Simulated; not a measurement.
# NaFeO2: the cost of one run

Computed with an electronic-structure code (DFT PBE+U (U_eff = 4 eV on Fe 3d), scalar-relativistic, plane waves, PAW, unless a step's input says otherwise).

The COD entry's cell or inner coordinates are ideal or old and differ from later refinements, so a difference from it is no clean test against experiment.

### Step 1. Starting point

Symmetry: R-3m, No. 166, trigonal system. Conventional cell: a = 3.019 Å, b = 3.019 Å, c = 15.934 Å, α = 90.00°, β = 90.00°, γ = 120.00°. Na (site symmetry -3m) has 6 O at 2.49 Å as nearest neighbours. Fe (site symmetry -3m) is surrounded by 6 O at 1.95 Å. Around O (site symmetry 3m) lie 3 Fe at 1.95 Å and 3 Na at 2.49 Å.

As a file:

```
CELL_PARAMETERS angstrom
1.50937 0.87143 5.31136
-1.50937 0.87143 5.31136
0.00000 -1.74287 5.31136
ATOMIC_POSITIONS crystal
Na 0.00000 0.00000 0.00000
Fe 0.50000 0.50000 0.50000
O 0.77800 0.77800 0.77800
O 0.22200 0.22200 0.22200
```

Starting moments: Fe 5.00 μB.

### Step 2. First run, at the start cell

Contents of input.yaml:

```yaml
crystal:
  lattice:
    - [1.5093688722, 0.8714345246, 5.311356463]
    - [-1.5093688722, 0.8714345246, 5.311356463]
    - [0.0, -1.7428690493, 5.311356463]
  atoms:
    - { symbol: Na, position: [0.0, 0.0, 0.0] }
    - { symbol: Fe, position: [0.5, 0.5, 0.5], spin: 5.0 }
    - { symbol: O, position: [0.778, 0.778, 0.778] }
    - { symbol: O, position: [0.222, 0.222, 0.222] }
basis:
  ecutwfc: 420
  ecutrho_ratio: 4
kpoints:
  mp_grid: { grid: [5, 5, 5] }
hamiltonian:
  xc: pbe
  hubbard: { sites: [{ species: Fe, l: d, u_eff: 4.0 }] }
scf:
  occupations: { method: gaussian, width: 0.05 }
output:
  forces: true
  stress: true
  eigenvalues: true
  populations: true
  hubbard: { sites: [{ species: Fe, l: d }] }
magnetization:
  spin_polarized: true
```

Run with:

```
dft run input.yaml --threads 4 --pin off --max-ram 10240MiB --backend cpu --events-out ev --progress --plain --runs-dir out
```

Q: Estimate wall time and peak memory on 4 threads of Arm Neoverse V2, shared host.

About 1.7 s, with a peak of 0.36 GiB.
